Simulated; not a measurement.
Level of theory: DFT PBE, scalar-relativistic, plane waves, PAW. All cells share a 420 eV cutoff and Γ-centred k meshes spaced at most about 0.3 Å⁻¹ (2π included). No spin polarisation in the final relaxations.

All energies are static (0 K, no zero-point motion).

Two forms of Al₃BAs₄ were relaxed alike.

1.

Space group P-4m2 (No. 115). a = 3.861 Å, b = 3.861 Å, c = 11.255 Å, α = 90.00°, β = 90.00°, γ = 90.00°
| atom | site | symmetry | x | y | z |
| --- | --- | --- | --- | --- | --- |
| Al | 1a | -4m2 | 0.0000 | 0.0000 | 0.0000 |
| Al | 2f | 2mm. | 0.5000 | 0.5000 | 0.2650 |
| B | 1d | -4m2 | 0.0000 | 0.0000 | 0.5000 |
| As | 2g | 2mm. | 0.5000 | 0.0000 | 0.3993 |
| As | 2g | 2mm. | 0.5000 | 0.0000 | 0.8674 |

2.

Space group P3m1 (No. 156). a = 3.882 Å, b = 3.882 Å, c = 12.962 Å, α = 90.00°, β = 90.00°, γ = 120.00°
```json
{"atom": "Al", "site": "1b", "symmetry": "3m.", "x": "0.3333", "y": "0.6667", "z": "0.5006"}
{"atom": "Al", "site": "1c", "symmetry": "3m.", "x": "0.6667", "y": "0.3333", "z": "0.2397"}
{"atom": "Al", "site": "1c", "symmetry": "3m.", "x": "0.6667", "y": "0.3333", "z": "0.7617"}
{"atom": "B", "site": "1b", "symmetry": "3m.", "x": "0.3333", "y": "0.6667", "z": "0.0060"}
{"atom": "As", "site": "1b", "symmetry": "3m.", "x": "0.3333", "y": "0.6667", "z": "0.1684"}
{"atom": "As", "site": "1b", "symmetry": "3m.", "x": "0.3333", "y": "0.6667", "z": "0.6910"}
{"atom": "As", "site": "1c", "symmetry": "3m.", "x": "0.6667", "y": "0.3333", "z": "0.4299"}
{"atom": "As", "site": "1c", "symmetry": "3m.", "x": "0.6667", "y": "0.3333", "z": "0.9546"}
```

Question: Which form is favoured at zero pressure, and by what margin per atom?

Answer: Cell 1 is lower, by 24 meV/atom. Cell 1 has Al and B ordered on zinc blende sites, space group P-4m2 (No. 115), 21.0 Å³/atom and a gap of 0.89 eV on its mesh; cell 2 has Al and B ordered on wurtzite sites, space group P3m1 (No. 156), 21.1 Å³/atom and a gap of 0.15 eV. Counting As atoms around Al and B (those within 1.25 times the shortest such distance or 1.15 times the sum of covalent radii; a plus sign parts nearer from farther groups), cell 1 has Al 4, B 4 and cell 2 has Al 4, B 1+3. Both come from invented guesses. A third cell relaxed alike, in I-42m, lies 58 meV/atom below the lower of the two.

Kohn–Sham gaps at this level usually fall short of measured ones. Cells relaxed within their symmetry can be saddle points.

Time and hardware: 3 of the runs behind this (PBE cell relaxation; inputs of 8 atoms) took 2.3 to 4.8 min of wall time each, on one thread of Arm Neoverse V1. Launch command: `dft run input.yaml --threads 1 --pin off --max-ram 2560MiB --backend cpu --events-out ev --progress --plain --runs-dir out`. The hosts were shared with other jobs. The program was a development build.
